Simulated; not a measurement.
Level of theory: DFT PBE, scalar-relativistic, plane waves, PAW, and for the lanthanide a 4f-in-core norm-conserving potential. All cells share a 690 eV cutoff and Γ-centred k meshes spaced at most about 0.3 Å⁻¹ (about 0.25 or finer for metals, 2π included). No spin polarisation.

These are static total energies at zero pressure.

Question: Order these relaxed structures of Sm4P by energy, lowest first, with the energy over the lowest of them.
A.

Space group I4/mmm (No. 139). a = 9.140 Å, b = 9.140 Å, c = 3.612 Å, α = 90.00°, β = 90.00°, γ = 90.00°
| atom | site | symmetry | x | y | z |
| --- | --- | --- | --- | --- | --- |
| Sm | 8j | m2m. | 0.7548 | 0.5000 | 0.0000 |
| P | 2a | 4/mmm | 0.0000 | 0.0000 | 0.0000 |

B.

Space group I4/mmm (No. 139). a = 9.840 Å, b = 9.840 Å, c = 3.660 Å, α = 90.00°, β = 90.00°, γ = 90.00°
| atom | site | symmetry | x | y | z |
| --- | --- | --- | --- | --- | --- |
| Sm | 8j | m2m. | 0.7737 | 0.5000 | 0.0000 |
| P | 2b | 4/mmm | 0.0000 | 0.0000 | 0.5000 |

Answer: A (0 meV/atom), B (351 meV/atom). Counting Sm atoms around P (those within 1.25 times the shortest such distance or 1.15 times the sum of covalent radii, 1.27 where that leaves under three): A has P 8; B has P 4. Both come from invented guesses. The lowest form computed isn't among them: it has space group I4/m (No. 87), 29.5 Å³/atom and lies 62 meV/atom below the best shown.

Cells relaxed within their symmetry can be saddle points. Some structure types and database cells were kept out of the candidates from the start, so a known form may be missing.

The lanthanide is trivalent by construction, without f bands, f moments or other valences.
